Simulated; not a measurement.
## Structure relaxation of CsHO

These are results of DFT PBE, scalar-relativistic, plane waves, PAW, not measurements. Cutoff 420 eV, Γ-centred k mesh, Gaussian smearing, no spin polarisation in the final step.

CsHO was placed on the sites of a reported YbCuGe cell (P6_3mc, No. 186), with Cs in place of Yb, H in place of Cu, O in place of Ge, at a guessed volume.

```
Cs H O
1.0
     4.24534    0.00000    0.00000
    -2.12267    3.67657    0.00000
     0.00000    0.00000    7.09202
Cs H O
2 2 2
Direct
  0.00000 0.00000 0.00000
  0.00000 0.00000 0.50000
  0.33333 0.66667 0.71190
  0.66667 0.33333 0.21190
  0.33333 0.66667 0.27520
  0.66667 0.33333 0.77520
```

Cell and atoms relax at zero pressure; the relaxation can't lower the symmetry of the start. After a coarse first stage the cell is made exact in the group found at 0.06 Å.

Formation energies are uncorrected and refer to the elements' standard structures at the same level (H₂, O₂ as molecules).

(1) Which crystal results?

(2) What are its volume, energy, density and gap?

## Answers

(1) It ends in P6_3/mmc (No. 194). Conventional cell: a = 3.432 Å, c = 9.160 Å. Cs is coordinated by 6 H at 3.03 Å, 6 O at 3.03 Å and 6 Cs at 3.43 Å; around H lie 3 O at 1.98 Å; O has 3 H at 1.98 Å.

```xyz
6
Lattice="3.4317 0.0000 0.0000 -1.7158 2.9719 0.0000 0.0000 0.0000 9.1603" Properties=species:S:1:pos:R:3 pbc="T T T"
Cs    0.0000    0.0000    4.5801
Cs    0.0000    0.0000    0.0000
H     0.0000    1.9813    2.2901
H     1.7158    0.9906    6.8702
O     0.0000    1.9813    6.8702
O     1.7158    0.9906    2.2901
```

(2) The volume per atom is 15.57 Å³. The density is 5.33 g/cm³. The energy over the elements is -0.016 eV/atom and the gap on the 12×12×4 mesh is 0.07 eV.

The final run used a 12×12×4 mesh on its 6-atom cell and 0.01 eV smearing. A structure relaxed within its symmetry needn't be a true minimum. The steps took of the order of 90 core-seconds in all.

Cost: 3 runs of about 1.5 core-minutes in all, on Arm Neoverse V2 (shared hosts).